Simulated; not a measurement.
All numbers below come from DFT PBE, scalar-relativistic, plane waves, PAW. All cells share a 420 eV cutoff and Γ-centred k meshes spaced at most about 0.3 Å⁻¹ (2π included). No spin polarisation.

Each guess is relaxed in cell and atoms at zero pressure, on a coarse mesh first where it starts far from rest and then on a converged one. The steps can't lower the symmetry of the start, but it can rise. Energies are static (0 K, no zero-point motion).

Two unrelaxed guesses for Mg5CdTe6:

A.

```xyz
12
Lattice="4.2092 0.0000 0.0000 0.0000 4.2092 0.0000 0.0000 0.0000 17.8580" Properties=species:S:1:pos:R:3 pbc="T T T"
Mg    0.0000    0.0000   11.9054
Mg    2.1046    2.1046   14.8816
Mg    2.1046    2.1046    2.9764
Mg    0.0000    0.0000    5.9526
Mg    2.1046    2.1046    8.9290
Cd    0.0000    0.0000    0.0000
Te    2.1046    0.0000   13.3935
Te    0.0000    2.1046   16.3699
Te    2.1046    0.0000    1.4881
Te    0.0000    2.1046    4.4645
Te    2.1046    0.0000    7.4409
Te    0.0000    2.1046   10.4171
```

B.

```xyz
12
Lattice="4.2132 0.0000 0.0000 -2.1066 3.6488 0.0000 0.0000 0.0000 20.5811" Properties=species:S:1:pos:R:3 pbc="T T T"
Mg    0.0000    0.0000    6.8603
Mg    0.0000    0.0000   13.7208
Mg    0.0000    0.0000   17.1508
Mg    0.0000    0.0000    3.4302
Mg    0.0000    0.0000   10.2905
Cd    0.0000    0.0000    0.0000
Te    0.0000    2.4325   18.8660
Te    0.0000    2.4325    5.1453
Te    0.0000    2.4325   12.0055
Te    2.1066    1.2162    1.7150
Te    2.1066    1.2162    8.5755
Te    2.1066    1.2162   15.4358
```

Task: Where do they end, and which end is lower?

Result: A ends lower, by 77 meV/atom. A: P-4m2 at 26.4 Å³/atom → P-4m2 at 34.8 Å³/atom; B: P-3m1 at 26.4 Å³/atom → P-3m1 at 27.1 Å³/atom. Counting Te atoms around Cd and Mg (those within 1.25 times the shortest such distance or 1.15 times the sum of covalent radii, 1.27 where that leaves under three), the end of A has Mg 4, Cd 4 and the end of B has Mg 6, Cd 6. End of A. Conventional cell: a = 4.620 Å, c = 19.547 Å. Around Mg on a site of symmetry 2mm lie 4 Te at 2.82 Å; Cd is surrounded by 4 Te at 2.86 Å; Te on its first site is surrounded by 4 Mg at 2.82 Å; 4 more sites not described. End of B. Conventional cell: a = 4.257 Å, c = 20.742 Å. Mg on a site of symmetry 3m has 6 Te at 3.00 Å and 2 Mg at 3.43–3.44 Å; around Cd lie 6 Te at 3.05 Å and 2 Mg at 3.50 Å; Te on its first site is surrounded by 3 Mg at 2.99 Å and 3 Cd at 3.05 Å; 4 more sites not described.

Ends held by symmetry can be saddle points. Spin–orbit coupling, which can matter for Te, is left out.
